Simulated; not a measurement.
**Phonon spectrum of SiO2**

These are results of DFT PBE+D3(BJ), scalar-relativistic, plane waves, PAW, not measurements. Cutoff 420 eV, 12×12×6 k-points (Γ-centred), fixed occupations. No spin polarisation. Phonons by linear response, acoustic sum rule imposed.

The cell, relaxed at this level:
```
CELL_PARAMETERS angstrom
2.68648 0.00000 0.00000
-1.34324 2.32656 0.00000
0.00000 0.00000 4.60152
ATOMIC_POSITIONS crystal
Si 0.00000 0.00000 0.00000
O 0.66667 0.33333 0.19899
O 0.33333 0.66667 0.80101
```

It was reached by relaxing an invented guess, and it needn't be the stable form of this composition. The q mesh is coarse, so values between its points are rough.

Force constants from linear response on a 3×3×2 q mesh.

Question: Is the structure dynamically stable on the q mesh?

Answer: Yes, on this mesh: no mode is imaginary.

Question: Give the frequencies (cm⁻¹) at the zone-boundary points of high symmetry (interpolated where a point lies off the q mesh).

Answer:
```
point                  q                          frequencies
    M  0.500 0.000 0.000  285 393 438 480 519 651 726 744 836
    K  0.333 0.333 0.000  285 464 464 540 649 649 696 724 724
    A  0.000 0.000 0.500     31 31 81 537 537 557 557 686 943
    L  0.500 0.000 0.500  301 398 443 472 525 648 724 749 819
    H  0.333 0.333 0.500  297 455 455 544 641 641 694 729 729
```

Timing: the PBE+D3(BJ) phonon run behind this took 2.3 min of wall time on one thread of Intel Xeon 6975P-C (Granite Rapids), with a peak memory of 0.83 GiB. Launch command: `dft run input.yaml --threads 1 --pin off --max-ram 2560MiB --backend cpu --events-out ev --progress --plain --runs-dir out`. The host was shared, and the program was a development build.
